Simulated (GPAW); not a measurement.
The system is NdN.

```
Nd N
1.0
     0.00000    2.56600    2.56600
     2.56600    0.00000    2.56600
     2.56600    2.56600    0.00000
Nd N
1 1
Cartesian
  2.5660 2.5660 2.5660
  0.0000 0.0000 0.0000
```

The cell comes from a database or a generator and needn't be the stable form of this composition.

Base run:

```yaml
Program: GPAW 26.7.0
Functional: LDA
Potentials_or_basis: the program's PAW data sets (release 1.2.1) made for this functional
Cutoff: 600 eV
Basis: pw
k_mesh: 6 × 6 × 6
Occupations: gaussian, width 0.05 eV
Spin: collinear spin, ferromagnetic start
Starting_moments: "[3.0, 0.0] μB"
Fixed_moment: 3 μB
Hubbard_terms: Nd f U = 4 eV
```

Its results: pressure -11.6 GPa; net moment 3.00 μB per cell; site moments Nd +2.95; N -0.05 μB.

**Question.** The run is repeated on the same cell with these changes: fixed moment from 3 μB to none; hubbard terms from Nd f U = 4 eV to Nd f U = 1.5 eV. What comes out?

**Answer.** Pressure -15.9 GPa; net moment 2.98 μB per cell; site moments Nd +2.94; N -0.09 μB.

Caveats: the cutoff is short for stress and forces, so pressures can be off by a GPa or more; one-centre terms of the f shell are cut off; the magnetic or orbital state may not be the lowest; the total moment is fixed, so each spin has its own Fermi level (some runs).

Cost: of two timed runs behind this (inputs of 2 atoms), the shorter took 17 s of wall time and the longer 18 s, on one thread of Intel Xeon 6975P-C (Granite Rapids). The hosts were shared with other jobs, which can slow a run.
